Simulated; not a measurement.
## Two states of RbVF$_{3}$

```
Rb F V
1.0
     4.21266   -0.02244    0.01266
    -0.02244    4.08299   -0.05695
     0.01266   -0.05695    4.14623
Rb F V
1 3 1
Direct
  0.94693 0.99073 0.00558
  0.52759 0.46793 0.95485
  0.95615 0.48285 0.54216
  0.51359 0.99148 0.48493
  0.50167 0.45998 0.50937
```

Method: PBE, with U_eff = 2.96 eV on V d (all-electron-ortho-atomic projectors); PAW, plane waves to 420 eV, 4×5×4 Γ-centred mesh, gaussian occupations (width 0.0168 eV), atoms fixed.

State A: V5 up (collinear spin). State B: no moments (no spin polarisation).

Problem. Compare the two self-consistent states.

Solution. State A is lower by 575.4 meV an atom at zero smearing.

```json
{"state": "A", "free energy (meV/atom)": "0.0", "largest moment in a small sphere (μB)": "2.02", "net moment (μB/cell)": "3.00", "gap on mesh (eV)": "2.20", "pressure (GPa)": "13.4", "largest force (eV/Å)": "4.17"}
{"state": "B", "free energy (meV/atom)": "575.3", "largest moment in a small sphere (μB)": "0.00", "net moment (μB/cell)": "0.00", "gap on mesh (eV)": "metal", "pressure (GPa)": "11.6", "largest force (eV/Å)": "4.06"}
```

Origin: a strained cell with displaced atoms, so it need not be a known compound. Caveats: an odd or shifted mesh can miss the band edges, so this level's true gap may be smaller; atoms or cell far from equilibrium; odd electron count without spin polarisation, so a magnetic state may lie lower; the k mesh is coarse if the cell is a metal.

Run times: of two timed runs behind this (inputs of 5 atoms), the shorter took 56 s of wall time and the longer 1.9 min, on one thread (processor not recorded). The program was a development build.
